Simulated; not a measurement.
Theory: DFT PBE, scalar-relativistic, plane waves, PAW. All cells share a 420 eV cutoff and Γ-centred k meshes spaced at most about 0.3 Å⁻¹ (about 0.25 or finer for metals, 2π included). No spin polarisation in the final relaxations.

All energies are static (0 K, no zero-point motion). All come from trial cells, and lower structures may exist.

Question: Order these relaxed structures of LaSb by energy, lowest first, with the energy over the lowest of them.
A. Space group P-3m1 (No. 164), trigonal, a = 3.557 Å, c = 11.850 Å. La is surrounded by 3 Sb at 3.37 Å, 6 La at 3.56 Å and 3 La at 3.90 Å; Sb has 3 La at 3.37 Å, 6 Sb at 3.56 Å and 3 Sb at 3.81 Å.
B. Space group P6_3/mmc (No. 194), hexagonal, a = 5.562 Å, c = 6.485 Å. La has 5 Sb at 3.21–3.24 Å; Sb is surrounded by 5 La at 3.21–3.24 Å.
C. Space group P6_3/mmc (No. 194), hexagonal, a = 5.408 Å, c = 6.393 Å. Around La lie 3 Sb at 3.12 Å; around Sb lie 3 La at 3.12 Å and 2 Sb at 3.20 Å.

Answer: B (0 meV/atom), C (649 meV/atom), A (942 meV/atom). Forms: B P6_3/mmc; C P6_3/mmc; A P-3m1. Counting Sb atoms around La (those within 1.25 times the shortest such distance or 1.15 times the sum of covalent radii, 1.27 where that leaves under three): B has La 5; C has La 3; A has La 3.

These runs have no spin–orbit coupling, which can matter for Sb. A magnetic state wasn't ruled out in cells without spin, among them P6_3/mmc at 40.5 Å³/atom. Cells relaxed within their symmetry can be saddle points. The part of the Crystallography Open Database at hand lists LaSb in space group No. 225, which no cell shown has. Some candidate types were left out of the draw beforehand, so a known form may be missing.

Timing: 3 of the runs behind this (PBE cell relaxation; inputs of 4 atoms) took 2.3 to 3 min of wall time each, on one thread of Arm Neoverse V2. Launch command: `dft run input.yaml --threads 1 --pin off --max-ram 2560MiB --backend cpu --events-out ev --progress --plain --runs-dir out`. The hosts were shared, so the times are rough. The program was a development build.
